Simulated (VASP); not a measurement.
Input of a VASP 6.6.1 run:

The input INCAR:

```
ALGO = Normal ; EDIFF = 1E-6
ENCUT = 520 ; GGA = PS
ISIF = 2 ; ISMEAR = -1
LASPH = True ; LCHARG = True
LELF = True ; LREAL = False
LVHAR = True ; LWAVE = False
NBANDS = 16 ; NELM = 80
PREC = Accurate ; SIGMA = 0.1
```

File KPOINTS:

```
k-points
0
Gamma
  5 5 5
```

File POSCAR:

```
AgI
1.0
    0.0000000000      3.1207940000      3.1207940000
    3.1207940000      0.0000000000      3.1207940000
    3.1207940000      3.1207940000      0.0000000000
Ag I
1 1
Direct
    0.5000000000      0.5000000000      0.5000000000
    0.0000000000      0.0000000000      0.0000000000
```

Potentials or basis: VASP PAW PBE potentials, release 64 (Ag, I).

Run with:

```bash
$ cat potpaw_PBE.64/Ag/POTCAR potpaw_PBE.64/I/POTCAR > POTCAR
$ mpirun -np 1 vasp_std > vasp.out
```

Problem. Estimate the pressure.

Solution. -4.1 GPa.

Problem. Estimate the band gap on the k mesh.

Solution. 0.89 eV, indirect (least direct gap 2.01 eV).

Caveat: the PAW data sets were made with another functional, which shifts forces and pressure a little; spin-orbit coupling is left out, which moves the levels of the heavy elements; an odd mesh through Γ misses points on the zone boundary, where band edges often lie.

Cost: the PBEsol single point behind this (2 atoms in its input) needed 30 s of wall time on one MPI rank of Intel Xeon Platinum 8175M (Skylake/Cascade Lake). The host was shared, so the time is rough.
